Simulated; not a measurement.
This is a one-shot G0W0 calculation with the program on SnS built on the rocksalt prototype; the level of theory is G0W0@PBE with 362 empty bands, a screening cutoff of 220 eV and a 4×4×4 mesh. Cell and atoms come from a relaxation with r2SCAN.

input.yaml:
```yaml
crystal:
  lattice:
    - [0.0, 2.9035646081, 2.9035646081]
    - [2.9035646081, 0.0, 2.9035646081]
    - [2.9035646081, 2.9035646081, 0.0]
  atoms:
    - { symbol: Sn, position: [0.0, 0.0, 0.0] }
    - { symbol: S, position: [0.5, 0.5, 0.5] }
kpoints:
  mp_grid: { grid: [4, 4, 4] }
hamiltonian:
  xc: pbe
scf:
  occupations: { method: fixed }
gw:
  n_empty_bands: 362
  ecut_chi: 220
  qp_bands: [v2, c2]
  qp_kpoints: band_edges
  screening: { model: contour_deformation }
```

Run as `dft run input.yaml --threads 2 --pin off --max-ram 2211MiB --backend cpu --events-out ev --progress --plain --runs-dir out`. Wall time 60 s on 2 threads of Arm Neoverse V2, on a shared host, load about 0.3 per core; peak host memory 0.54 GiB.

Abridged output:
```
Functional definition: PBE
  parameter kappa = 0.804
  parameter beta = 0.06672455060314922
  exchange = pbe_x(kappa = kappa, mu = beta*pi^2/3)
  correlation = pbe_c(beta = beta)
Crystal: 2 atoms, lattice volume = 48.958 Å³
Basis set: ecut = 420 eV, 941 PW (Γ)
Bands: 14, of which v1, the nominal top of the filled ones, is band 10 counted from 1 (9 counted from 0)
Symmetry: 48 space group operations
Space group: Fm-3m (ITA 225)
k-points: 8 of 64
preconditioner: auto → none  [insulator: Δε(μ)=0.615 eV  ℏωp=23.7 eV]
Free energy (F): -6927.137888 eV
Fermi energy:    8.598353 eV
--- Per-component energies (eV) ---
  E_band       = -102.756520
  E_kinetic    = 290.218284
  E_local      = -1057.901956
  E_nonlocal   = -4.096209
  E_hartree    = 603.538912
  E_xc         = -479.982968
  E_vxc        = -183.457121
  E_paw        = -4733.146125
  E_vpaw       = -354.597633
  E_ewald      = -1545.767826
--- G₀W₀: contour deformation, 8 samples at zero and on the imaginary axis and 1 off it, 64 q-points, 362 empty bands' worth ---
    ik  band        ε_KS         Σx   Σc(E_QP)       V_xc       Z   E_QP_lin       E_QP  E_QP is
     2     9      6.1789   -17.6574     2.3400   -14.8908  0.6852     5.7199     5.7524  root
     2    10      8.5984   -10.7287    -0.9032   -11.3331  0.7292     8.2922     8.2995  root
     2    11      9.1921   -13.8414    -2.7372   -16.2664  0.7092     8.8841     8.8799  root
     2    12     10.0474    -8.0739    -3.9746   -11.8769  0.7191     9.8776     9.8757  root
     3     9      5.2310   -16.9323     2.7081   -13.8229  0.6524     4.8068     4.8297  root
     3    10      6.7909   -15.8985     1.1079   -14.3117  0.6325     6.4136     6.3120  root ?
     3    11     10.6895    -9.7030    -4.0603   -13.5938  0.6785    10.5233    10.5199  root
     3    12     12.5676    -4.9609    -4.5349    -9.2530  0.7085    12.3302    12.3249  root
     5     9      6.0680   -17.3958     2.3200   -14.6445  0.6945     5.6309     5.6367  root
     5    10      7.9664   -15.2708     0.3291   -14.5554  0.7094     7.5637     7.5802  root
     5    11      9.7573    -9.7424    -3.6492   -13.1819  0.7155     9.5502     9.5476  root
     5    12     10.5355    -8.6010    -4.1045   -12.5501  0.7024    10.3821    10.3801  root
     7     9      3.5312   -16.2011     3.4942   -12.3665  0.6071     3.1770     3.1907  root
     7    10      7.4863   -17.1951     1.1932   -15.6062  0.6891     7.0709     7.0905  root
     7    11     10.3494    -8.4398    -4.1088   -12.3746  0.7093    10.1776    10.1754  root
     7    12     12.9878    -8.0327    -5.0612   -12.9443  0.6853    12.8345    12.8382  root
```

The points are ik 2 = (0, 0, -1/2) (L), ik 3 = (0, 1/4, 1/4), ik 5 = (0, 1/4, -1/4), ik 7 = (1/4, -1/2, -1/4) (W); band 10 is the last filled one.

Over the mesh points the PBE gap of 0.59 eV becomes a quasiparticle gap of 0.58 eV (direct at L), a change of -0.01 eV. Renormalisation factors Z lie between 0.61 and 0.73. G0W0 here is at a finite number of bands, screening cutoff and k mesh, not at the basis limit.

All values are calculated for a non-magnetic cell, which may be hypothetical.

The runs are scalar-relativistic, without spin-orbit coupling.

For so narrow a gap this mesh doesn't settle the screening, and the bands and cutoff are finite.
